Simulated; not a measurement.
The cell is Bi2O3 in the A-La2O3-type structure; cell and atoms were relaxed with r2SCAN. Bi has 7 O at 2.29–2.66 Å; O has 6 Bi at 2.66 Å; O has 4 Bi at 2.29–2.35 Å.

Space group P-3m1 (No. 164). a = 3.861 Å, b = 3.861 Å, c = 5.934 Å, α = 90.00°, β = 90.00°, γ = 120.00°

| atom | site | symmetry | x | y | z |
| --- | --- | --- | --- | --- | --- |
| Bi | 2d | 3m. | 0.3333 | 0.6667 | 0.2443 |
| O | 1a | -3m. | 0.0000 | 0.0000 | 0.0000 |
| O | 2d | 3m. | 0.3333 | 0.6667 | 0.6311 |

The questions ask for values computed with an electronic-structure code on this geometry. Spin-unpolarised throughout. Whether this structure exists isn't addressed.

(1) Is there a gap with PBE, and of what kind?

(2) Estimate the gap with r2SCANh on 6×6×4.

(3) How does the gap change from PBE to HSE06 (6×6×4)?

(4) Relaxed again with PBEsol, is the cell stable at the zone centre, and where do its optical modes lie?

Answers

(1) The PBE gap is indirect, 1.14 eV (M to L), below the direct gap of 1.60 eV at L.

(2) The r2SCANh gap is indirect, 2.05 eV (M to L), below the direct gap of 2.49 eV at L. The gap differs by +0.91 eV from PBE's.

(3) With HSE06 the valence top lies at M and the conduction bottom at L, 1.98 eV higher; the smallest vertical gap, at L, is 2.43 eV. The gap differs by +0.84 eV from PBE's.

(4) All optical modes at Γ are real, from 54 to 415 cm⁻¹ without the longitudinal term; this says nothing of other wave vectors. With the long-range field the highest mode reaches 487 cm⁻¹. The program warns that the force constants, and all that is formed from them, aren't settled on this k mesh.

Spin-orbit coupling is left out; in compounds of Pb, Bi, Tl or Hg it can lower a gap by up to about 1 eV, split its edges or invert the bands.

The meshes of the hybrids are coarse, so their gaps aren't converged to the digits shown.

Cost: 7 timed runs behind this took 4.2 to 70 s of wall time each (median 37 s), on 2 threads of AMD EPYC 7R13 (Zen 3), plus one NVIDIA H100 GPU for 3 of the runs. Of these: PBE band structure (5 atoms), 4.2 s on 2 threads; PBE relaxation (5 atoms), 29 s on 2 threads; PBEsol phonon run, 43 s on one NVIDIA H100 GPU, with 2 threads; HSE06 single point (5 atoms), 70 s on one NVIDIA H100 GPU, with 2 threads. The times give a sense of scale, and aren't a controlled comparison. The hosts were shared, and the program was a development build.
